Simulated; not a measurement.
**Alloy of NaCl and KCl (2 of 32 Na sites exchanged), 64 atoms**

How does this alloy cell relax, and what gap do PBEsol and HSE06 give?

All numbers are computed with an electronic-structure code (PAW, plane waves).

## 1. Starting point

64 atoms (32 Cl, 30 Na, 2 K); a = 11.277 Å, b = 11.277 Å, c = 11.277 Å, α = 90.00°, β = 90.00°, γ = 90.00°. All atoms were shaken off their sites by about 0.02 Å along each axis.

Steps to follow: (2) PBEsol cell relaxation at the single k point (¼, ¼, ¼), on 16 threads of Intel Xeon Platinum 8259CL at 2.50GHz; (3) HSE06 single point at the Γ point alone, on 16 threads of Intel Xeon Platinum 8259CL at 2.50GHz.

## 2. Relaxing cell and atoms with PBEsol

Input file in.yaml:

```yaml
crystal:
  lattice:
    - [11.277236, 0.000000, 0.000000]
    - [0.000000, 11.277236, 0.000000]
    - [0.000000, 0.000000, 11.277236]
  atoms:
    - { symbol: Cl, position: [0.251259, 0.998900, 0.999703] }
    - { symbol: Cl, position: [0.252061, 0.999583, 0.499530] }
    - { symbol: Cl, position: [0.252457, 0.499130, 0.998058] }
    - { symbol: Cl, position: [0.249965, 0.500622, 0.502604] }
    - { symbol: Cl, position: [0.746563, 0.998841, 0.001424] }
    - { symbol: Cl, position: [0.747919, 0.003334, 0.499488] }
    - { symbol: Cl, position: [0.750049, 0.499384, 0.001420] }
    - { symbol: Cl, position: [0.749505, 0.501627, 0.500331] }
    - { symbol: Cl, position: [0.997952, 0.252473, 0.999856] }
    - { symbol: Cl, position: [0.999395, 0.250191, 0.497825] }
    - { symbol: Cl, position: [0.999194, 0.749075, 0.997495] }
    - { symbol: Cl, position: [0.000593, 0.750145, 0.499726] }
    - { symbol: Cl, position: [0.500222, 0.246828, 0.003373] }
    - { symbol: Cl, position: [0.494320, 0.246212, 0.497603] }
    - { symbol: Cl, position: [0.502164, 0.745721, 0.996715] }
    - { symbol: Cl, position: [0.503371, 0.748717, 0.498644] }
    - { symbol: Cl, position: [0.998410, 0.001940, 0.248787] }
    - { symbol: Cl, position: [0.998667, 0.998681, 0.749218] }
    - { symbol: Cl, position: [0.000842, 0.501235, 0.249010] }
    - { symbol: Cl, position: [0.001822, 0.501613, 0.750932] }
    - { symbol: Cl, position: [0.497009, 0.000966, 0.251297] }
    - { symbol: Cl, position: [0.498973, 0.999622, 0.747804] }
    - { symbol: Cl, position: [0.502329, 0.499498, 0.247950] }
    - { symbol: Cl, position: [0.496870, 0.500732, 0.752479] }
    - { symbol: Cl, position: [0.250609, 0.248073, 0.249827] }
    - { symbol: Cl, position: [0.251978, 0.252379, 0.749974] }
    - { symbol: Cl, position: [0.251061, 0.745298, 0.249742] }
    - { symbol: Cl, position: [0.249918, 0.747763, 0.746188] }
    - { symbol: Cl, position: [0.751675, 0.248420, 0.249700] }
    - { symbol: Cl, position: [0.751931, 0.253834, 0.750914] }
    - { symbol: Cl, position: [0.751922, 0.753296, 0.250618] }
    - { symbol: Cl, position: [0.750519, 0.747684, 0.752939] }
    - { symbol: Na, position: [0.999750, 0.997957, 0.000468] }
    - { symbol: Na, position: [0.001649, 0.998507, 0.498318] }
    - { symbol: Na, position: [0.998400, 0.500285, 0.000649] }
    - { symbol: Na, position: [0.000780, 0.502555, 0.499677] }
    - { symbol: Na, position: [0.500544, 0.999444, 0.001420] }
    - { symbol: Na, position: [0.501123, 0.998772, 0.500904] }
    - { symbol: Na, position: [0.498851, 0.500452, 0.001745] }
    - { symbol: Na, position: [0.497630, 0.499906, 0.504243] }
    - { symbol: Na, position: [0.251386, 0.248649, 0.999308] }
    - { symbol: Na, position: [0.251194, 0.248965, 0.500966] }
    - { symbol: Na, position: [0.253538, 0.749268, 0.999541] }
    - { symbol: Na, position: [0.250070, 0.746794, 0.501077] }
    - { symbol: Na, position: [0.748116, 0.247080, 0.998539] }
    - { symbol: Na, position: [0.750334, 0.246652, 0.501571] }
    - { symbol: Na, position: [0.749018, 0.753239, 0.002617] }
    - { symbol: Na, position: [0.748916, 0.747920, 0.498524] }
    - { symbol: Na, position: [0.252869, 0.998872, 0.248934] }
    - { symbol: Na, position: [0.251724, 0.995780, 0.747156] }
    - { symbol: Na, position: [0.250992, 0.502817, 0.245839] }
    - { symbol: Na, position: [0.246775, 0.497970, 0.748640] }
    - { symbol: Na, position: [0.751298, 0.998120, 0.249066] }
    - { symbol: Na, position: [0.748042, 0.499901, 0.251064] }
    - { symbol: Na, position: [0.749715, 0.500872, 0.752026] }
    - { symbol: Na, position: [0.998770, 0.249905, 0.251006] }
    - { symbol: Na, position: [0.000382, 0.250599, 0.748976] }
    - { symbol: Na, position: [0.997616, 0.749527, 0.250048] }
    - { symbol: Na, position: [0.498797, 0.250294, 0.250356] }
    - { symbol: Na, position: [0.498426, 0.250617, 0.749238] }
    - { symbol: Na, position: [0.500333, 0.750837, 0.251598] }
    - { symbol: Na, position: [0.499171, 0.752125, 0.751820] }
    - { symbol: K, position: [0.748836, 0.997645, 0.748604] }
    - { symbol: K, position: [0.998153, 0.749540, 0.753960] }
  symmetry: { detect: false }
kpoints:
  mp_grid: { grid: [1, 1, 1], shift: [0.25, 0.25, 0.25] }
hamiltonian:
  xc: pbesol
scf:
  occupations: { method: fermi_dirac, width: 0.01 }
relax:
  f_tol: 0.03
  max_steps: 80
  escape_saddle: false
  adjacent_minimum: "off"
  cell: { fix: [shape] }
output:
  forces: true
  eigenvalues: true
  populations: true
```

Started as:

```console
> dft run in.yaml --threads 16 --pin off --max-ram 34200MiB --runs-dir r --events-out ev --progress --plain
```

The runs that follow: Single point with HSE06.

What does the calculation give? Wanted: for each run, top filled to lowest empty.

As calculated:

| level | time | k points | top filled to lowest empty (eV) |
| --- | --- | --- | --- |
| PBEsol, relaxation | 33 s (16 CPU threads) | (¼, ¼, ¼) | 5.52 |
| HSE06 | 2.5 min (16 CPU threads) | Γ | 6.52 |

| quantity | value |
| --- | --- |
| relaxation | 4 recorded steps, 0.54 eV gained |
| largest shift | 0.22 Å (Cl18) |
| relaxed cell | a = 11.305 Å, b = 11.305 Å, c = 11.305 Å, α = 90.00°, β = 90.00°, γ = 90.00° |
| mean bonds | Cl–K 2.956, Cl–Na 2.818 Å |

**What this shows.** The relaxation lowers the energy by 0.54 eV; the largest shift is 0.22 Å (Cl18), while the volume changes by +0.8 %. The mean lengths of the listed bonds run from Cl–Na 2.82 Å to Cl–K 2.96 Å. The relaxation ran on other k points, so part of any difference from the later rows can come from the mesh. With one k point the spacing samples only the states that fold onto it, so it can exceed the gap over the zone.
